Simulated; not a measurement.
Method: DFT PBE, scalar-relativistic, plane waves, PAW. All cells share a 420 eV cutoff and Γ-centred k meshes spaced about 0.3 Å⁻¹ or finer (0.25 for metals, 2π included). No spin polarisation.

All energies are static (0 K, no zero-point motion).

Two forms of In2SbN3 were relaxed alike.

A.

Space group Pm (No. 6). a = 6.488 Å, b = 3.219 Å, c = 7.412 Å, α = 90.00°, β = 112.13°, γ = 90.00°
```json
{"atom": "In", "site": "1a", "symmetry": "m", "x": "0.4477", "y": "0.0000", "z": "0.2084"}
{"atom": "In", "site": "1b", "symmetry": "m", "x": "0.6309", "y": "0.5000", "z": "0.6135"}
{"atom": "Sb", "site": "1a", "symmetry": "m", "x": "0.9064", "y": "0.0000", "z": "0.1127"}
{"atom": "N", "site": "1b", "symmetry": "m", "x": "0.8203", "y": "0.5000", "z": "0.9225"}
{"atom": "N", "site": "1a", "symmetry": "m", "x": "0.0822", "y": "0.0000", "z": "0.6463"}
{"atom": "N", "site": "1a", "symmetry": "m", "x": "0.2635", "y": "0.0000", "z": "0.7352"}
```

B.

Space group P1 (No. 1). a = 4.230 Å, b = 5.496 Å, c = 9.521 Å, α = 95.81°, β = 92.47°, γ = 111.17°
```csv
atom,site,symmetry,x,y,z
In,1a,1,0.7324,0.4988,0.4734
In,1a,1,0.9801,0.9478,0.3020
Sb,1a,1,0.2947,0.5915,0.1961
N,1a,1,0.1561,0.3606,0.3689
N,1a,1,0.5371,0.0339,0.7744
N,1a,1,0.5400,0.0134,0.8885
```

Task: Which form is favoured at zero pressure, and by what margin per atom?

Result: They are level within the accuracy (6 meV/atom apart, with B the lower in these runs). A has space group Pm (No. 6), 23.9 Å³/atom and no gap on its mesh; B has space group P1 (No. 1), 34.1 Å³/atom and a gap of 0.08 eV. The shortest distance is 1.11 Å (N–N) in A and 1.10 Å (N–N) in B. A and B both hold N–N pairs as short as in free N₂ molecules. Even the lower one lies +0.32 eV/atom against the reference forms of the elements (uncorrected), so neither is stable at this level. In A, In on its first site has 4 In at 3.21–3.22 Å, 1 N at 3.25 Å and 2 Sb at 3.31 Å; around Sb lie 2 N at 2.07 Å, 2 Sb at 3.22 Å and 2 In at 3.31 Å; N on its first site has 2 Sb at 2.07 Å and 1 In at 2.15 Å; 3 more sites not described. In B, In on its first site is surrounded by 2 N at 2.40–2.41 Å; Sb has 1 N at 2.15 Å and 2 In at 2.87–2.92 Å; around N on its first site lie 1 In at 2.13 Å, 1 Sb at 2.15 Å and 2 In at 2.40–2.41 Å; 3 more sites not described. Both come from trial cells of a structure search.

The k mesh leaves some 4 meV/atom of noise in the energy of each metallic cell. No dispersion correction is applied, so the spacing and binding between layers, chains or molecules are poorly described (P1), and this can change margins and order among such cells. These runs have no spin–orbit coupling, which can matter for Sb. Small gaps are read on the mesh alone, and bands can cross between its points. Cells relaxed within their symmetry can be saddle points.

Both cells are better read as an In–Sb subnitride holding molecular nitrogen than as a true ternary nitride. Were all the nitrogen present as nitride, the formula would balance with trivalent indium and antimony. Pairing most of it into N₂ instead leaves electrons on the metals, in In- and Sb-derived states. This probably explains why A, with its In–In contacts of 3.21–3.22 Å, has no gap. In B, the shorter In–Sb contacts of 2.87–2.92 Å suggest that some of these electrons are held in covalent bonds, though its gap is too small to establish a semiconductor.

The positive formation energy fits the great strength of the N≡N bond, which In–N and Sb–N bonding poorly repays. The near-tie therefore compares two ways of packing N₂ with a reduced framework, not two competing nitride networks. Compression should favour the denser A, at least initially. Whether a fully nitridic arrangement without N–N bonds exists as a metastable state remains untested by these two cells.

Time and hardware: of two of the runs behind this (PBE cell relaxation; inputs of 6 atoms), the shorter took 55 s of wall time and the longer 3.1 min, on 4 threads of Arm Neoverse V2. Launch command: `dft run input.yaml --threads 4 --pin off --max-ram 10240MiB --backend cpu --events-out ev --progress --plain --runs-dir out`. The hosts were shared, so the times are rough. The program was a development build.
